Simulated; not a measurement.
# LaOF (PbFCl type): bands and what follows from them, part 3 of 3

What do the bands of LaOF (PbFCl type) imply? The runs give effective masses.

DFT PBE with spin–orbit coupling, plane waves, PAW. Earlier steps stand in the parts before.

**4. Levels about the band edges**

File input.yaml:

```yaml
crystal:
  lattice:
    - [4.020488483, 0.0, 0.0]
    - [0.0, 4.020488483, 0.0]
    - [0.0, 0.0, 6.0171757314]
  atoms:
    - { symbol: La, position: [0.5, 0.0, 0.2060346902] }
    - { symbol: La, position: [0.0, 0.5, 0.7939653098] }
    - { symbol: O, position: [0.0, 0.0, 0.0] }
    - { symbol: O, position: [0.5, 0.5, 0.0] }
    - { symbol: F, position: [0.5, 0.0, 0.6097578263] }
    - { symbol: F, position: [0.0, 0.5, 0.3902421737] }
basis:
  ecutwfc: 420
  ecutrho_ratio: 4
kpoints:
  mp_grid: { grid: [6, 6, 4] }
hamiltonian:
  xc: pbe
scf:
  occupations: { method: gaussian, width: 0.05 }
output:
  forces: true
  stress: true
  eigenvalues: true
  populations: true
  hubbard: { sites: [{ species: La, l: f }] }
  eigenstates:
    kpoints:
      - [0.28618906, 0.28618906, -0.498383972]
      - [0.293867628, 0.28618906, -0.498383972]
      - [0.278510493, 0.28618906, -0.498383972]
      - [0.28618906, 0.293867628, -0.498383972]
      - [0.28618906, 0.278510493, -0.498383972]
      - [0.28618906, 0.28618906, -0.486892013]
      - [0.28618906, 0.28618906, -0.509875931]
      - [0.291618627, 0.291618627, -0.498383972]
      - [0.280759493, 0.280759493, -0.498383972]
      - [0.291618627, 0.28618906, -0.49025793]
      - [0.280759493, 0.28618906, -0.506510014]
      - [0.28618906, 0.291618627, -0.49025793]
      - [0.28618906, 0.280759493, -0.506510014]
      - [0.290622283, 0.290622283, -0.491749086]
      - [0.281755837, 0.281755837, -0.505018858]
      - [0.0, 0.0, 0.0]
      - [0.007678567, 0.0, 0.0]
      - [-0.007678567, 0.0, 0.0]
      - [0.0, 0.007678567, 0.0]
      - [0.0, -0.007678567, 0.0]
      - [0.0, 0.0, 0.011491959]
      - [0.0, 0.0, -0.011491959]
      - [0.005429567, 0.005429567, 0.0]
      - [-0.005429567, -0.005429567, 0.0]
      - [0.005429567, 0.0, 0.008126042]
      - [-0.005429567, 0.0, -0.008126042]
      - [0.0, 0.005429567, 0.008126042]
      - [0.0, -0.005429567, -0.008126042]
      - [0.004433223, 0.004433223, 0.006634886]
      - [-0.004433223, -0.004433223, -0.006634886]
    de_dk: true
    e_range: [-2.79050770971, 2.799975861362]
magnetization:
  noncollinear: true
  spin_orbit: true
```

Command:

```
> dft run input.yaml --threads 8 --pin off --max-ram 15360MiB --backend cpu --events-out ev --progress --plain --runs-dir out
```

The log of the run:

```text
Warning: RAYON_NUM_THREADS=8 ignored (pool sized by the plan → 8); use --threads N
La: projections on atomic orbitals take those of the free atom [Kr 4d10] 4f0 5s2 5p6 5d1 6s2, of charge +0.00 (hamiltonian.pseudopotentials.projection_atoms); the dataset's partial waves leave at most 8.5e-6 of an orbital's norm unspanned inside its sphere
Engine: dft, aarch64-unknown-linux-gnu
Pseudopotentials: kind: paw_fr
Pseudopotential: La, paw_fr, valence charge 11, recommended cutoff 420 eV (normal), La.paw#standard-fr
Pseudopotential: O, paw_fr, valence charge 6, recommended cutoff 420 eV (normal), O.paw#standard-fr
Pseudopotential: F, paw_fr, valence charge 7, recommended cutoff 420 eV (normal), F.paw#standard-fr
Functional definition: PBE
  parameter kappa = 0.804
  parameter beta = 0.06672455060314922
  exchange = pbe_x(kappa = kappa, mu = beta*pi^2/3)
  correlation = pbe_c(beta = beta)
non-collinear run that drives no moment, with spin-orbit: no starting moment large enough to seed its density (crystal.atoms[].spin), no starting occupations that ask for one, no magnetisation constraint and no magnetic field, so the semilocal B_xc is pinned to zero
Crystal: 6 atoms, lattice volume = 97.264 Å³
Basis set: ecut = 420 eV, 1893 PW (Γ), exchange–correlation on 54×54×90 points (8 copies of the dense FFT grid, shifted against one another)
Bands: 60, of which v1, the nominal top of the filled ones, is band 48 counted from 1 (47 counted from 0)
Symmetry: 16 space group operations + 16 with time reversal
Magnetic group: BNS 129.412 (UNI 1072), of the structure as read, at distance tolerance 4.6e-5 Å
k-points: 30 of 144
Projection manifold: j_resolved (fully-relativistic pseudo-atomic orbitals)
Non-local potential: La, projectors of the file, l = 0: 3, l = 1: 4, l = 2: 4, l = 3: 6
Non-local potential: O, projectors of the file, l = 0: 2, l = 1: 4, l = 2: 2
Non-local potential: F, projectors of the file, l = 0: 2, l = 1: 4, l = 2: 2
PAW form: soft (Blöchl's): semilocal exchange-correlation on the pseudo side does not see the compensation charge
PAW one-centre angular grid: La, 590 points (default); XC on 64 Gauss nodes
PAW one-centre angular grid: O, 110 points (default); XC on 64 Gauss nodes
PAW one-centre angular grid: F, 110 points (default); XC on 64 Gauss nodes
Initial density: superposition of atomic densities (chi_scale 0.1, normalization cell, long waves kept (reshape's long-wave potential 0.13 eV rms))
Initial wavefunctions: pseudopotential atomic-orbital guess
Functional: x = pbe(κ = 0.804, μ = 0.2195149727645171), c = pbe(β = 0.06672455060314922)
SCF iter   1: F=—  HF=-15292.290616 eV  |F-HF|=—  |Δ(HF+E_count)|=         —  Δρ=5.17e-1  dr2=3.93e2  dr2_m=0.00e0 (ungated)  ethr=3.10e-3  |M|=0.00e0 ∫|m|=0.00e0 μB  |m|>n=0.0e0 m-floor=0.0e0 τ_xc=0.0e0  β_m=0.30  ⟨swp⟩=4.0  Hψ=4793  notcnv=0
preconditioner: auto → Kerker (q_TF=auto, 2.425 Å⁻¹)  [metal: Δε(μ)=0.017 eV  Ē_g=10.649 eV  σ=0.050 eV  W_gap=0.19  n_scr=20 (ndim 8)  ℏωp=25.0 eV  f_vac=0.000  D(μ)=24.43/eV (n_scr^D=504)]
spin=Noncollinear: Kerker preconditioning applied to the charge; magnetization (m_x, m_y, m_z) channels mix plain (no charge-response kernel on spin).
SCF iter   2: F=—  HF=-15280.875024 eV  |F-HF|=—  |Δ(HF+E_count)|=    1.14e1  Δρ=1.63e-1  dr2=2.02e1  dr2_m=0.00e0 (ungated)  ethr=3.10e-3  |M|=0.00e0 ∫|m|=0.00e0 μB  |m|>n=0.0e0 m-floor=0.0e0 τ_xc=0.0e0  β_m=0.27  ⟨swp⟩=15.3  Hψ=7721  notcnv=0  defer=48
preconditioner: auto → Resta (q_TF=auto, 2.425 Å⁻¹)  ε∞=3.6  [insulator: Δε(μ)=7.336 eV  Ē_g=15.576 eV  σ=0.050 eV  W_gap=1.00  n_scr=20 (ndim 8)  ℏωp=25.0 eV  f_vac=0.000  D(μ)=0.00/eV (n_scr^D=0)  ε∞_Penn≈3.6]
spin=Noncollinear: Resta preconditioning applied to the charge; magnetization (m_x, m_y, m_z) channels mix plain (no charge-response kernel on spin).
SCF iter   3: F=—  HF=-15276.845907 eV  |F-HF|=—  |Δ(HF+E_count)|=    4.03e0  Δρ=9.39e-2  dr2=7.36e0  dr2_m=0.00e0 (ungated)  ethr=3.10e-3  |M|=0.00e0 ∫|m|=0.00e0 μB  |m|>n=0.0e0 m-floor=0.0e0 τ_xc=0.0e0  β_m=0.53  ⟨swp⟩=5.3  Hψ=2107  notcnv=0  defer=140
SCF iter   4: F=—  HF=-15274.579125 eV  |F-HF|=—  |Δ(HF+E_count)|=    2.27e0  Δρ=1.83e-2  dr2=3.56e-1  dr2_m=0.00e0 (ungated)  ethr=3.10e-3  |M|=0.00e0 ∫|m|=0.00e0 μB  |m|>n=0.0e0 m-floor=0.0e0 τ_xc=0.0e0  β_m=0.63  ⟨swp⟩=9.3  Hψ=2828  notcnv=0  defer=204
SCF iter   5: F=—  HF=-15274.523658 eV  |F-HF|=—  |Δ(HF+E_count)|=   5.55e-2  Δρ=6.85e-3  dr2=6.20e-2  dr2_m=0.00e0 (ungated)  ethr=7.41e-4  |M|=0.00e0 ∫|m|=0.00e0 μB  |m|>n=0.0e0 m-floor=0.0e0 τ_xc=0.0e0  β_m=0.68  ⟨swp⟩=8.0  Hψ=2369  notcnv=0  defer=272
SCF iter   6: F=—  HF=-15274.526103 eV  |F-HF|=—  |Δ(HF+E_count)|=   2.44e-3  Δρ=5.42e-3  dr2=3.60e-2  dr2_m=0.00e0 (ungated)  ethr=1.29e-4  |M|=0.00e0 ∫|m|=0.00e0 μB  |m|>n=0.0e0 m-floor=0.0e0 τ_xc=0.0e0  β_m=0.71  ⟨swp⟩=5.9  Hψ=1711  notcnv=0  defer=226
SCF iter   7: F=—  HF=-15274.526802 eV  |F-HF|=—  |Δ(HF+E_count)|=   6.99e-4  Δρ=3.44e-3  dr2=1.54e-2  dr2_m=0.00e0 (ungated)  ethr=7.49e-5  |M|=0.00e0 ∫|m|=0.00e0 μB  |m|>n=0.0e0 m-floor=0.0e0 τ_xc=0.0e0  β_m=0.84  ⟨swp⟩=3.9  Hψ=1265  notcnv=0  defer=196
SCF iter   8: F=—  HF=-15274.524099 eV  |F-HF|=—  |Δ(HF+E_count)|=   2.70e-3  Δρ=1.99e-3  dr2=6.13e-3  dr2_m=0.00e0 (ungated)  ethr=3.20e-5  |M|=0.00e0 ∫|m|=0.00e0 μB  |m|>n=0.0e0 m-floor=0.0e0 τ_xc=0.0e0  β_m=0.92  ⟨swp⟩=5.0  Hψ=1436  notcnv=0  defer=186
SCF iter   9: F=—  HF=-15274.522677 eV  |F-HF|=—  |Δ(HF+E_count)|=   1.42e-3  Δρ=1.23e-3  dr2=2.28e-3  dr2_m=0.00e0 (ungated)  ethr=1.28e-5  |M|=0.00e0 ∫|m|=0.00e0 μB  |m|>n=0.0e0 m-floor=0.0e0 τ_xc=0.0e0  β_m=0.96  ⟨swp⟩=4.5  Hψ=1491  notcnv=0  defer=178
SCF iter  10: F=—  HF=-15274.521787 eV  |F-HF|=—  |Δ(HF+E_count)|=   8.90e-4  Δρ=8.22e-5  dr2=5.46e-6  dr2_m=0.00e0 (ungated)  ethr=4.75e-6  |M|=0.00e0 ∫|m|=0.00e0 μB  |m|>n=0.0e0 m-floor=0.0e0 τ_xc=0.0e0  β_m=0.98  ⟨swp⟩=5.2  Hψ=1870  notcnv=0  defer=210
SCF iter  11: F=—  HF=-15274.521807 eV  |F-HF|=—  |Δ(HF+E_count)|=   1.99e-5  Δρ=1.47e-5  dr2=2.75e-7  dr2_m=0.00e0 (ungated)  ethr=1.14e-8  |M|=0.00e0 ∫|m|=0.00e0 μB  |m|>n=0.0e0 m-floor=0.0e0 τ_xc=0.0e0  β_m=0.99  ⟨swp⟩=2.6  Hψ=1639  notcnv=0  defer=170
SCF iter  12: F=—  HF=-15274.521899 eV  |F-HF|=—  |Δ(HF+E_count)|=   9.26e-5  Δρ=5.41e-6  dr2=2.29e-8  dr2_m=0.00e0 (ungated)  ethr=5.74e-10  |M|=0.00e0 ∫|m|=0.00e0 μB  |m|>n=0.0e0 m-floor=0.0e0 τ_xc=0.0e0  β_m=1.00  ⟨swp⟩=2.2  Hψ=1581  notcnv=0  defer=168
SCF iter  13: F=—  HF=-15274.521899 eV  |F-HF|=—  |Δ(HF+E_count)|=   2.14e-8  Δρ=8.91e-7  dr2=8.42e-10  dr2_m=0.00e0 (ungated)  ethr=4.78e-11  |M|=0.00e0 ∫|m|=0.00e0 μB  |m|>n=0.0e0 m-floor=0.0e0 τ_xc=0.0e0  β_m=1.00  ⟨swp⟩=2.1  Hψ=1508  notcnv=0  defer=168
SCF iter  14: F=—  HF=-15274.521899 eV  |F-HF|=—  |Δ(HF+E_count)|=  4.42e-10  Δρ=5.08e-7  dr2=1.99e-10  dr2_m=0.00e0 (ungated)  ethr=1.75e-12  |M|=0.00e0 ∫|m|=0.00e0 μB  |m|>n=0.0e0 m-floor=0.0e0 τ_xc=0.0e0  β_m=0.89  ⟨swp⟩=2.2  Hψ=1518  notcnv=0  defer=168
SCF iter  15: F=-15274.521899 eV  HF=-15274.521899 eV  |F-HF|=5.46e-12  |Δ(HF+E_count)|=  2.73e-11  Δρ=7.82e-8  dr2=5.89e-12  dr2_m=0.00e0 (ungated)  ethr=1.00e-12  |M|=0.00e0 ∫|m|=0.00e0 μB  |m|>n=0.0e0 m-floor=0.0e0 τ_xc=0.0e0  ⟨swp⟩=26.3  Hψ=9101  notcnv=0
SCF 1 converged in 15 iterations: F = -15274.521899 eV  dr2 = 5.89e-12
NSCF: frozen V_eff on 30 k-points
SCF converged after 15 iterations
Magnetization: |M| = 0.0000 μB,  M = (+0.0000, +0.0000, +0.0000) μB
Absolute magnetization: 0.0000 μB (∫|m|)
  site 0: m = (+0.0000, +0.0000, +0.0000) μB, |m| = 0.0000 μB  (R = 0.97 Å)
  site 1: m = (+0.0000, +0.0000, +0.0000) μB, |m| = 0.0000 μB  (R = 0.97 Å)
  site 2: m = (+0.0000, +0.0000, +0.0000) μB, |m| = 0.0000 μB  (R = 0.97 Å)
  site 3: m = (+0.0000, +0.0000, +0.0000) μB, |m| = 0.0000 μB  (R = 0.97 Å)
  site 4: m = (+0.0000, +0.0000, +0.0000) μB, |m| = 0.0000 μB  (R = 1.00 Å)
  site 5: m = (+0.0000, +0.0000, +0.0000) μB, |m| = 0.0000 μB  (R = 1.00 Å)
Free energy (F): -15274.521899 eV
Harris-Foulkes:  -15274.521899 eV  (|F-HF|=5.46e-12)
Internal energy: -15274.521899 eV  (E = F + TS)
E sigma→0 (E₀):  -15274.521899 eV
Fermi energy:    10.014968 eV
--- Per-component energies (eV) ---
  E_band       = -95.109355
  E_kinetic    = 1150.821704
  E_local      = -2461.929564  (includes V_loc(G=0)·N_el)
  E_nonlocal   = 434.573933
  E_hartree    = 902.896802
  E_xc         = -589.162586
  E_vxc        = -692.090126  (∫ρ·V_xc dr)
  E_paw        = -11560.913282  (= ΣΔE_a)
  E_vpaw       = -332.287953  (= ΣTr[D̂ρ^β])
  E_aug_tail   = 0.008966  (compensation charges beyond the density's cutoff)
  E_ewald      = -3150.817872
  E_smearing   = -0.000000  (= −TS)
  E_closure    = -0.000000  (closes the sum)
  Σ components = -15274.521899   (vs F -15274.521899, Δ=0.00e0)
--- Forces (eV/Å), atoms counted from 1 ---
  atom   1  La    -0.00000000     0.00000000    -0.00118397
  atom   2  La     0.00000000     0.00000000     0.00118397
  atom   3  O      0.00000000     0.00000000    -0.00000000
  atom   4  O     -0.00000000     0.00000000     0.00000000
  atom   5  F      0.00000000     0.00000000    -0.00431953
  atom   6  F     -0.00000000     0.00000000     0.00431953
  max |Σ_I F_I| component: 8.67e-19 eV/Å
--- Stress (GPa, compression-positive) ---
        0.747328       0.000000      -0.000000
        0.000000       0.747328      -0.000000
       -0.000000      -0.000000       0.681358
  P = ⅓ Tr σ = 0.7253 GPa (7.253 kbar)
--- Band table (eV; the first three rows and the last of 30) ---
  k-point 0: bands = ["-21.8502", "-21.8502", "-21.6005", "-21.6005", "-13.4893", "-13.4893", "-13.2873", "-13.2873", "-9.0851", "-9.0851", "-7.5819", "-7.5819", "-6.9115", "-6.9115", "-6.7470", "-6.7470", "-5.0344", "-5.0344", "-4.4621", "-4.4621", "-4.4440", "-4.4440", "-3.4491", "-3.4491", "4.7096", "4.7096", "4.7459", "4.7459", "4.8832", "4.8832", "4.9106", "4.9106", "5.4455", "5.4455", "5.4848", "5.4848", "5.7967", "5.7967", "6.1017", "6.1017", "6.2752", "6.2752", "6.3203", "6.3203", "7.5034", "7.5034", "7.5652", "7.5652", "12.2149", "12.2149", "12.3872", "12.3872", "12.8744", "12.8744", "12.9960", "12.9960", "13.1246", "13.1246", "13.1555", "13.1555"]
  k-point 1: bands = ["-21.8364", "-21.8364", "-21.6149", "-21.6149", "-13.4897", "-13.4897", "-13.2968", "-13.2968", "-9.0696", "-9.0696", "-7.5818", "-7.5818", "-6.9045", "-6.9045", "-6.7346", "-6.7346", "-5.0099", "-5.0099", "-4.4733", "-4.4733", "-4.4343", "-4.4343", "-3.4839", "-3.4839", "4.4561", "4.4561", "4.7140", "4.7140", "4.7599", "4.7599", "5.1623", "5.1623", "5.4622", "5.4622", "5.5069", "5.5069", "5.7780", "5.7780", "6.0528", "6.0528", "6.2531", "6.2531", "6.3410", "6.3410", "7.5574", "7.5574", "7.6275", "7.6275", "12.3792", "12.3792", "12.5327", "12.5327", "12.8742", "12.8742", "12.9652", "12.9652", "13.0768", "13.0768", "13.1340", "13.1340"]
  k-point 2: bands = ["-21.8205", "-21.8205", "-21.6313", "-21.6313", "-13.4893", "-13.4893", "-13.3070", "-13.3070", "-9.0538", "-9.0538", "-7.5816", "-7.5816", "-6.8980", "-6.8980", "-6.7221", "-6.7221", "-4.9824", "-4.9824", "-4.5055", "-4.5055", "-4.4047", "-4.4047", "-3.5203", "-3.5203", "4.2457", "4.2457", "4.7223", "4.7223", "4.7784", "4.7784", "5.1881", "5.1881", "5.4671", "5.4671", "5.5162", "5.5162", "5.7603", "5.7603", "6.0328", "6.0328", "6.2021", "6.2021", "6.4010", "6.4010", "7.6061", "7.6061", "7.6817", "7.6817", "12.6059", "12.6059", "12.7535", "12.7535", "12.8192", "12.8192", "12.9309", "12.9309", "12.9792", "12.9792", "13.1277", "13.1277"]
  k-point 29: bands = ["-21.6192", "-21.6192", "-21.6192", "-21.6192", "-13.3868", "-13.3868", "-13.3868", "-13.3868", "-9.4613", "-9.4613", "-9.4613", "-9.4613", "-6.6309", "-6.6309", "-6.6309", "-6.6309", "-4.8954", "-4.8954", "-4.8954", "-4.8954", "-3.2020", "-3.2020", "-3.2020", "-3.2020", "4.3247", "4.3247", "4.3247", "4.3247", "4.4910", "4.4910", "4.4910", "4.4910", "5.5429", "5.5429", "5.5429", "5.5429", "6.9524", "6.9524", "6.9524", "6.9524", "7.2601", "7.2601", "7.2601", "7.2601", "7.5206", "7.5206", "7.5206", "7.5206", "12.8921", "12.8921", "12.8921", "12.8921", "12.9668", "12.9668", "12.9668", "12.9668", "13.0749", "13.0749", "13.0749", "13.0749"]
--- Löwdin populations: 6 sites ---
  site symbol       q [e]
     0     La      9.9639
     1     La      9.9639
     2      O      6.4962
     3      O      6.4962
     4      F      7.4888
     5      F      7.4888
  spilling = 0.002127 (of n_electrons = 48.000000)
--- Occupation matrices: 2 shells (Löwdin-built; ε = 2.00e-2, provisional) ---
  La0 f_4F: site group C4v (4mm)
  La0 f_4F spinor Tr n = 0.2866  λ = 0.014 0.014 0.015 0.015 0.015 0.015 0.021 0.021 0.022 0.022 0.022 0.022 0.033 0.033  [14× z3 0.14 E3/2(0.57)]
  La1 f_4F: site group C4v (4mm)
  La1 f_4F spinor Tr n = 0.2866  λ = 0.014 0.014 0.015 0.015 0.015 0.015 0.021 0.021 0.022 0.022 0.022 0.022 0.033 0.033  [14× z3 0.14 E3/2(0.57)]
  Tr n, λ and their labels are of the run-group-symmetrised matrices; stabiliser: 32 of 32 elements of G0×{1,Θ} (closed), max defect 1.6e-16 at τ = 4.2e-3
```

Run time: 34 s. Hardware: 8 threads of Arm Neoverse N1, shared host; peak memory 1.3 GiB.

This gives: volume 16.211 Å³/atom, pressure 0.73 GPa, gap on the mesh 4.40 eV.

**5. Masses at the band edges**

Effective masses from the curvatures, in electron masses (holes for the valence edge):

| edge | band from the edge | degeneracy | x | y | z | [110] | [111] |
| --- | --- | --- | --- | --- | --- | --- | --- |
| valence | 1 | 2 | 1.85 | 1.85 | 8.65 | 2.55 | 3.26 |
| valence | 2 | 2 | 1.85 | 1.85 | 8.65 | 2.55 | 3.26 |
| conduction | 1 | 2 | 1.19 | 1.19 | 1.39 | 1.19 | 1.25 |
| conduction | 2 | 2 | 1.19 | 1.19 | 1.39 | 1.19 | 1.25 |
| conduction | 3 | 2 | 0.71 | 0.71 | 1.67 | 0.71 | 0.88 |

The edges lie at k = (0.29, 0.29, -0.50) and (0.00, 0.00, 0.00).

**6. Summary of results**

What follows sums up all 3 parts.

| quantity | value |
| --- | --- |
| gap | 4.38 eV on the path |
| mass at the valence edge, x y z | 1.85 1.85 8.65 |
| mass at the conduction edge, x y z | 1.19 1.19 1.39 |

The valence top lies between A and Z and the conduction bottom at Γ, 4.38 eV higher: an indirect gap. It is the Kohn-Sham gap of a semilocal functional; such gaps usually fall short of measured ones. Electrons are lighter than the top holes: the harmonic means over x, y and z are 1.25 and 2.50.
